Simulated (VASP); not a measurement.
# AlP in VASP: single point with PBE+D3(BJ)

Aim: the single point of AlP with PBE+D3(BJ).

All numbers are computed with VASP 6.6.1; they aren't measurements. Logs are shortened: lines on timing, memory, paths and dates and some standing lists are left out, and cuts for length are marked.

### Step 1. Starting point

The cell holds a slab with vacuum, 4 atoms: a = 3.927 Å, b = 3.927 Å, c = 17.504 Å, α = 90.00°, β = 90.00°, γ = 120.00°.

The cell was built by a generator and needn't be a form met in nature.

### Step 2. Single point, PBE+D3(BJ)

Input file INCAR:

```
ALGO = Fast
DIPOL = 0.5 0.5 0.364
EDIFF = 1E-7
ENCUT = 520
GGA = PE
IDIPOL = 3
ISIF = 2
ISMEAR = 0
IVDW = 12
LASPH = T
LCHARG = T
LDIPOL = T
LELF = T
LREAL = F
LVACPOTAV = T
LVHAR = T
LWAVE = F
NBANDS = 16
NELM = 100
PREC = Accurate
SIGMA = 0.05
```

Input file KPOINTS:

```
k-points
0
Gamma
  9 9 1
```

Input file POSCAR:

```
AlP
1.0
    3.9268567194      0.0000000000      0.0000000000
   -1.9634283597      3.4007576761      0.0000000000
    0.0000000000      0.0000000000     17.5035401917
Al P
2 2
Direct
    0.3333333333      0.6666666667      0.2570908485
    0.8333333333      1.0000000000      0.4699554940
    0.6666666667      0.3333333333      0.2431950028
    0.5000000000      1.3333333333      0.4839696393
```

Potentials or basis: VASP PAW PBE potentials, release 64 (Al, P).

Launch:

```sh
> cat potpaw_PBE.64/Al/POTCAR potpaw_PBE.64/P/POTCAR > POTCAR
> mpirun -np 1 vasp_std > vasp.out
```

OUTCAR:

```text
EDIFF = 1E-7
   ENCUT = 520
   GGA = PE
   ISIF = 2
   ISMEAR = 0
   IVDW = 12
   LASPH = T
   LREAL = F
   NELM = 100
   PREC = Accurate
 IVDW          = 12

 ion  position               nearest neighbor table
   1  0.333  0.667  0.257-   3 2.28   3 2.28   3 2.28
   2  0.833  0.000  0.470-   4 2.28   4 2.28   4 2.28
   3  0.667  0.333  0.243-   1 2.28   1 2.28   1 2.28
   4  0.500  0.333  0.484-   2 2.28   2 2.28   2 2.28

  LATTYP: Found a hexagonal cell.
 ALAT       =     3.9268567194
 C/A-ratio  =     4.4573921185

  Lattice vectors:

 A1 = (   3.9268567194,   0.0000000000,   0.0000000000)
 A2 = (  -1.9634283597,   3.4007576761,   0.0000000000)
 A3 = (   0.0000000000,   0.0000000000,  17.5035401917)

Analysis of symmetry for initial positions (statically):
=====================================================================
 Subroutine PRICEL returns:
 Original cell was already a primitive cell.

 Routine SETGRP: Setting up the symmetry group for a
 hexagonal supercell.

 Subroutine GETGRP returns: Found  1 space group operations
 (whereof  1 operations were pure point group operations)
 out of a pool of 24 trial point group operations.

The static configuration has the point symmetry C_1 .

Analysis of symmetry for dynamics (positions and initial velocities):
=====================================================================
 Subroutine PRICEL returns:
 Original cell was already a primitive cell.

 Routine SETGRP: Setting up the symmetry group for a
 hexagonal supercell.

 Subroutine GETGRP returns: Found  1 space group operations
 (whereof  1 operations were pure point group operations)
 out of a pool of 24 trial point group operations.

The dynamic configuration has the point symmetry C_1 .

 Subroutine INISYM returns: Found  1 space group operations
 (whereof  1 operations are pure point group operations),
 and found     1 'primitive' translations

----------------------------------------------------------------------------------------

                                     Primitive cell

  volume of cell :     233.7473

  direct lattice vectors                    reciprocal lattice vectors
     3.926856719  0.000000000  0.000000000     0.254656605  0.147026059  0.000000000
    -1.963428360  3.400757676  0.000000000     0.000000000  0.294052119  0.000000000
     0.000000000  0.000000000 17.503540192     0.000000000  0.000000000  0.057131300

  length of vectors
     3.926856719  3.926856719 17.503540192     0.294052119  0.294052119  0.057131300

  position of ions in fractional coordinates (direct lattice)
     0.333333333  0.666666667  0.257090848
     0.833333333  0.000000000  0.469955494
     0.666666667  0.333333333  0.243195003
     0.500000000  0.333333333  0.483969639

  ion indices of the primitive-cell ions
   primitive index   ion index
                 1           1
                 2           2
                 3           3
                 4           4

----------------------------------------------------------------------------------------

 KPOINTS: k-points

Automatic generation of k-mesh.
 Grid dimensions read from file:
 generate k-points for:    9    9    1

 Generating k-lattice:

  Cartesian coordinates                     Fractional coordinates (reciprocal lattice)
     0.028295178  0.016336229  0.000000000     0.111111111 -0.000000000  0.000000000
     0.000000000  0.032672458  0.000000000     0.000000000  0.111111111  0.000000000
     0.000000000  0.000000000  0.057131300     0.000000000  0.000000000  1.000000000

  Length of vectors
     0.032672458  0.032672458  0.057131300

  Shift w.r.t. Gamma in fractional coordinates (k-lattice)
     0.000000000  0.000000000  0.000000000

 Subroutine IBZKPT returns following result:
 ===========================================

 Found     41 irreducible k-points:

 Following reciprocal coordinates:
            Coordinates               Weight
  0.000000  0.000000  0.000000      1.000000
  0.111111  0.000000  0.000000      2.000000
  0.000000  0.111111  0.000000      2.000000
 -0.111111  0.111111  0.000000      2.000000
  0.222222  0.000000  0.000000      2.000000
  0.000000  0.222222  0.000000      2.000000
[... 16 lines left out ...]
  0.333333  0.111111  0.000000      2.000000
 -0.111111  0.444444  0.000000      2.000000
 [... further k-points ...]
   k-points           NKPTS =     41   k-points in BZ     NKDIM =     41   number of bands    NBANDS=     16
   number of dos      NEDOS =    301   number of ions     NIONS =      4
   total plane-waves  NPLWV = 126000
   dimension x,y,z NGX =    30 NGY =   30 NGZ =  140
   dimension x,y,z NGXF=    60 NGYF=   60 NGZF=  280
   ions per type =               2   2
   NGX,Y,Z   is equivalent  to a cutoff of  12.70, 12.70, 13.30 a.u.
   NGXF,Y,Z  is equivalent  to a cutoff of  25.40, 25.40, 26.59 a.u.
 SYSTEM =  unknown system
   PREC   = accura    normal or accurate (medium, high low for compatibility)
   ISTART =      0    job   : 0-new  1-cont  2-samecut
   ICHARG =      2    charge: 1-file 2-atom 10-const
   ISPIN  =      1    spin polarized calculation?
   LNONCOLLINEAR =      F non collinear calculations
   LSORBIT =      F    spin-orbit coupling
   LASPH  =      T    aspherical Exc in radial PAW
   ENCUT  =  520.0 eV  38.22 Ry    6.18 a.u.   7.30  7.30 32.54*2*pi/ulx,y,z
   NELM   =    100;   NELMIN=  2; NELMDL= -5     # of ELM steps
   EDIFF  = 0.1E-06   stopping-criterion for ELM
   LREAL  =      F    real-space projection
   EDIFFG = 0.1E-05   stopping-criterion for IOM
   NSW    =      0    number of steps for IOM
   IBRION =     -1    ionic relax: 0-MD 1-quasi-New 2-CG
   NFREE  =      0    steps in history (QN), initial steepest desc. (CG)
   ISIF   =      2    stress and relaxation
   ISYM   =      2    0-nonsym 1-usesym 2-fastsym
   POTIM  = 0.5000    time-step for ionic-motion
   TEBEG  =    0.0;   TEEND  =   0.0 temperature during run
   PSTRESS=    0.0 pullay stress
   NELECT =      16.0000    total number of electrons
   NUPDOWN=      -1.0000    fix difference up-down
   EMIN   =  10.00;   EMAX   =-10.00  energy-range for DOS
   EFERMI =   0.00;   METHOD = LEGACY
   ISMEAR =     0;   SIGMA  =   0.05  broadening in eV -4-tet -1-fermi 0-gaus
   EFERMI_NEDOS =   21; number of points for ismear=-14 and -15
   IALGO  =     68    algorithm
   IMIX   =      4    mixing-type and parameters
     AMIX     =   0.40;   BMIX     =  1.00
     AMIX_MAG =   1.60;   BMIX_MAG =  1.00
  volume/ion in A,a.u.               =      58.44       394.35
  Fermi-wavevector in a.u.,A,eV,Ry     =   0.669678  1.265508  6.101784  0.448468
  Thomas-Fermi vector in A             =   1.744966
   LORBIT       =      0    0 simple, 1 ext, 2 COOP (PROOUT), +10 PAW based schemes
   GGA     = PE    functional components
   LHFCALC =     F    Hartree Fock is set to
   AEXX    =    0.0000 exact exchange contribution
   IVDW    =    12    specifies the selected vdW correction
   LEPSILON=     F    determine dielectric tensor
   LRPA    =     F    only Hartree local field effects (RPA)
 non-spin polarized calculation
 RMM-DIIS sequential band-by-band and
 Gauss-broadening in eV      SIGMA  =   0.05
  energy-cutoff  :      520.00
  volume of cell :      233.75
 maximum number of plane-waves:      6335
 NGX is ok and might be reduce to    30
   NGX = 15   NGY = 15   NGZ = 65

 dipolmoment           0.000000      0.000000     -0.000043 electrons x Angstroem

 number of electron      16.0000001 magnetization

 dipolmoment           0.000000      0.000000      0.000401 electrons x Angstroem

 Free energy of the ion-electron system (eV)
  ---------------------------------------------------
  ext. energy  EPLUGINS =         0.00000000
  ---------------------------------------------------
  free energy    TOTEN  =       -18.61968668 eV

  energy without entropy =      -18.61968668  energy(sigma->0) =      -18.61968668

 E-fermi :  -1.5276     XC(G=0):  -4.1719

 val. band max:       -1.7476092906   @ k =   0.3333   0.3333   0.0000
 cond. band min:      -0.3196874825   @ k =  -0.1111  -0.4444   0.0000
 fundamental gap:      1.4279218080
 Fermi energy:        -1.5275704696

 k-point     1 :       0.0000    0.0000    0.0000
  band No.  band energies     occupation
      1     -12.6793      2.00000
      2     -12.5216      2.00000
      3      -4.6574      2.00000
      4      -3.3370      2.00000
      5      -2.9241      2.00000
      6      -2.8910      2.00000
[... 8 lines left out ...]
     15       2.6884      0.00000
     16       3.3691      0.00000

 k-point     2 :       0.1111    0.0000    0.0000
  band No.  band energies     occupation
      1     -12.5675      2.00000
      2     -12.4123      2.00000
      3      -4.5612      2.00000
      4      -3.6729      2.00000
      5      -3.6048      2.00000
      6      -3.2195      2.00000
[... 8 lines left out ...]
     15       3.1110      0.00000
     16       3.4364      0.00000

 k-point     3 :       0.0000    0.1111    0.0000
  band No.  band energies     occupation
      1     -12.5674      2.00000
      2     -12.4122      2.00000
      3      -4.5642      2.00000
      4      -3.6737      2.00000
      5      -3.6109      2.00000
      6      -3.2230      2.00000
[... 8 lines left out ...]
     15       3.0661      0.00000
     16       3.4276      0.00000
[... 362 lines left out ...]
 k-point    23 :       0.3333    0.1111    0.0000
  band No.  band energies     occupation
      1     -11.5205      2.00000
      2     -11.3999      2.00000
      3      -6.8628      2.00000
      4      -6.7264      2.00000
      5      -4.3139      2.00000
      6      -4.1950      2.00000
[... 8 lines left out ...]
     15       5.0470      0.00000
     16       5.3551      0.00000

 k-point    24 :      -0.1111    0.4444    0.0000
  band No.  band energies     occupation
      1     -11.5172      2.00000
      2     -11.3994      2.00000
      3      -6.9202      2.00000
      4      -6.6879      2.00000
      5      -4.3070      2.00000
      6      -4.1957      2.00000
[... 8 lines left out ...]
     15       5.2909      0.00000
     16       5.3091      0.00000

 [... further k-points ...]

------------------------ aborting loop because EDIFF is reached ----------------------------------------

 Edisp (eV)   -0.68968

 E8    (eV) :    -0.2947

  FORCE on cell =-STRESS in cart. coord.  units (eV):
  Direction    XX          YY          ZZ          XY          YZ          ZX
  --------------------------------------------------------------------------------------
  -------------------------------------------------------------------------------------
  Total      -0.77972    -0.91626    -0.02152    -0.04338     0.10384    -0.45184
  in kB      -5.34446    -6.28035    -0.14749    -0.29734     0.71178    -3.09703
  external pressure =       -3.92 kB  Pullay stress =        0.00 kB

 VOLUME and BASIS-vectors are now :
 -----------------------------------------------------------------------------
  energy-cutoff  :      520.00
  volume of cell :      233.75
      direct lattice vectors                 reciprocal lattice vectors
     3.926856719  0.000000000  0.000000000     0.254656605  0.147026059  0.000000000
    -1.963428360  3.400757676  0.000000000     0.000000000  0.294052119  0.000000000
     0.000000000  0.000000000 17.503540192     0.000000000  0.000000000  0.057131300

 POSITION                                       TOTAL-FORCE (eV/Angst)
 -----------------------------------------------------------------------------------
     -0.00000      2.26717      4.50000        -0.026446     -0.015981      0.001001
      3.27238      0.00000      8.22588         0.026367      0.016006      0.000453
      1.96343      1.13359      4.25677         0.130617     -0.010539     -0.000961
      1.30895      1.13359      8.47118        -0.130539      0.010515     -0.000494
 -----------------------------------------------------------------------------------
    total drift:                                0.000001     -0.000001      0.000008

  FREE ENERGIE OF THE ION-ELECTRON SYSTEM (eV)
  ---------------------------------------------------
  free  energy   TOTEN  =       -19.3093676551 eV

  energy  without entropy=      -19.3093676551  energy(sigma->0) =      -19.30936766

 vacuum level on the upper side and lower side of the slab         3.652         3.647
```

Wall time 5.7 min (1 thread of Intel Xeon Platinum 8259CL at 2.50GHz (Skylake/Cascade Lake), shared host); peak memory 0.43 GiB.

Results:

- Free energy: -19.3094 eV
- Largest force: 0.131 eV/Å
- Band gap on the k mesh: 1.43 eV, indirect (least direct gap 1.58 eV)
- Dispersion energy per atom: -0.172 eV
- Ionisation potential of the upper face: 5.40 eV

Forces on the atoms (eV/Å):
```
Al  -0.026 -0.016  0.001
Al   0.026  0.016  0.000
P    0.131 -0.011 -0.001
P   -0.131  0.011  0.000
```

Levels at points of the mesh, in eV from the valence-band top:
```tsv
k point	band 6	band 7	band 8	band 9	band 10	band 11
(0.00, 0.00, 0.00)	-1.14	-1.12	-1.10	1.84	2.49	4.22
```

As with any semilocal functional, this PBE gap is likely too small.
